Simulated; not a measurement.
**SiMoAsH, relaxation**

Input:

```yaml
crystal:
  lattice:
    - [3.94556992, 0.0, 0.0]
    - [-1.97278546, 3.41696512, 0.0]
    - [0.0, 0.0, 4.83420584]
  atoms:
    - { symbol: Mo, position: [0.0, 0.0, 0.0] }
    - { symbol: H, position: [0.6667, 0.3333, 0.8759] }
    - { symbol: Si, position: [0.3333, 0.6667, 0.4555] }
    - { symbol: As, position: [0.6667, 0.3333, 0.5423] }
  symmetry: { tolerance: 0.0003 }
kpoints:
  mp_grid: { grid: [8, 8, 6], shift: [0, 0, 0] }
magnetization:
  spin_polarized: false
scf:
  occupations: { method: fermi_dirac, width: 0.0623 }
  lower_state_search: "off"
hamiltonian:
  pseudopotentials: { kind: paw }
  xc: pbe
basis:
  ecutwfc: 420
  fft_grid_basis: typed
relax:
  max_steps: 80
output:
  forces: true
  stress: true
  eigenvalues: true
  bader: true
  populations: true
  elf: true
  write_potential: true
  volumetric_format: npy
  dos:
    e_range: [-12, 8]
    de: 0.05
    projected: { site_lists: { As: [As], H: [H], Mo: [Mo], Si: [Si] } }
  write_density: true
checkpoint:
  read: saved_state
```

Run with:

```bash
dft run input.yaml --threads 2 --pin off --max-ram 3584MiB --backend cpu --events-out ev --progress --plain --runs-dir out
```

Origin of the cell: a known structure type with other elements, at an estimated volume, so it need not be a known compound.

The saved state is a converged single point of the same cell.

Steps:

```tsv
step	ΔF (meV/atom)	max force component (eV/Å)	SCF iterations	step was
1	0.0	2.305	7	accepted
2	-182.0	2.492	6	accepted
3	-346.9	2.173	6	accepted
4	-465.3	1.358	6	accepted
5	-545.1	0.628	6	accepted
6	-597.5	0.199	6	accepted
7	-600.0	0.124	6	accepted
8	-600.5	0.021	6	accepted
9	-600.5	0.003	6	accepted
```

Step 1, with forces in eV/Å:

```xyz
4
Lattice="3.946 0.000 0.000 -1.973 3.417 0.000 0.000 0.000 4.834" Properties=species:S:1:pos:R:3:forces:R:3 pbc="T T T" step=1
Mo    0.000    0.000    0.000    0.000    0.000    0.175
H     1.973    1.139    4.234    0.000    0.000    2.305
Si    0.000    2.278    2.202    0.000    0.000   -2.073
As    1.973    1.139    2.622    0.000    0.000   -0.407
```

Step 2, with forces in eV/Å:

```xyz
4
Lattice="3.946 0.000 0.000 -1.973 3.417 0.000 0.000 0.000 4.834" Properties=species:S:1:pos:R:3:forces:R:3 pbc="T T T" step=2
Mo    0.000    0.000    0.032    0.000    0.000    0.585
H     1.973    1.139    4.371    0.000    0.000    1.474
Si    0.000    2.278    2.007    0.000    0.000   -2.492
As    1.973    1.139    2.648    0.000    0.000    0.432
```

Step 3, with forces in eV/Å:

```xyz
4
Lattice="3.946 0.000 0.000 -1.973 3.417 0.000 0.000 0.000 4.834" Properties=species:S:1:pos:R:3:forces:R:3 pbc="T T T" step=3
Mo    0.000    0.000    0.101    0.000    0.000    0.530
H     1.973    1.139    4.481    0.000    0.000    0.965
Si    0.000    2.278    1.809    0.000    0.000   -2.173
As    1.973    1.139    2.667    0.000    0.000    0.678
```

Step 4, with forces in eV/Å:

```xyz
4
Lattice="3.946 0.000 0.000 -1.973 3.417 0.000 0.000 0.000 4.834" Properties=species:S:1:pos:R:3:forces:R:3 pbc="T T T" step=4
Mo    0.000    0.000    0.149    0.000    0.000    0.116
H     1.973    1.139    4.568    0.000    0.000    0.651
Si    0.000    2.278    1.614    0.000    0.000   -1.358
As    1.973    1.139    2.727    0.000    0.000    0.590
```

Step 5, with forces in eV/Å:

```xyz
4
Lattice="3.946 0.000 0.000 -1.973 3.417 0.000 0.000 0.000 4.834" Properties=species:S:1:pos:R:3:forces:R:3 pbc="T T T" step=5
Mo    0.000    0.000    0.098    0.000    0.000   -0.193
H     1.973    1.139    4.696    0.000    0.000    0.366
Si    0.000    2.278    1.419    0.000    0.000   -0.628
As    1.973    1.139    2.844    0.000    0.000    0.455
```

Step 6, with forces in eV/Å:

```xyz
4
Lattice="3.946 0.000 0.000 -1.973 3.417 0.000 0.000 0.000 4.834" Properties=species:S:1:pos:R:3:forces:R:3 pbc="T T T" step=6
Mo    0.000    0.000   -0.063    0.000    0.000   -0.026
H     1.973    1.139    4.872    0.000    0.000    0.133
Si    0.000    2.278    1.223    0.000    0.000   -0.199
As    1.973    1.139    3.026    0.000    0.000    0.092
```

Step 7, with forces in eV/Å:

```xyz
4
Lattice="3.946 0.000 0.000 -1.973 3.417 0.000 0.000 0.000 4.834" Properties=species:S:1:pos:R:3:forces:R:3 pbc="T T T" step=7
Mo    0.000    0.000   -0.084    0.000    0.000   -0.115
H     1.973    1.139    4.941    0.000    0.000   -0.030
Si    0.000    2.278    1.140    0.000    0.000    0.124
As    1.973    1.139    3.061    0.000    0.000    0.020
```

Step 8, with forces in eV/Å:

```xyz
4
Lattice="3.946 0.000 0.000 -1.973 3.417 0.000 0.000 0.000 4.834" Properties=species:S:1:pos:R:3:forces:R:3 pbc="T T T" step=8
Mo    0.000    0.000   -0.101    0.000    0.000    0.021
H     1.973    1.139    4.935    0.000    0.000    0.005
Si    0.000    2.278    1.161    0.000    0.000   -0.006
As    1.973    1.139    3.063    0.000    0.000   -0.020
```

Step 9, with forces in eV/Å:

```xyz
4
Lattice="3.946 0.000 0.000 -1.973 3.417 0.000 0.000 0.000 4.834" Properties=species:S:1:pos:R:3:forces:R:3 pbc="T T T" step=9
Mo    0.000    0.000   -0.097    0.000    0.000    0.000
H     1.973    1.139    4.934    0.000    0.000    0.002
Si    0.000    2.278    1.161    0.000    0.000    0.001
As    1.973    1.139    3.060    0.000    0.000   -0.003
```

```
Free energy lowered by  : 600.5 meV/atom
Final pressure          : -11.36 GPa
Relaxation steps listed : 9
```

Caveats: no moments, though an odd count or open d shells may carry them; the SCF threshold is looser than advised for a stress; the relaxation held the start's symmetry, so the end may be a saddle point.

Time: 53 s on 2 threads of Arm Neoverse V1 (shared host), peak memory 0.38 GiB, from a saved density.
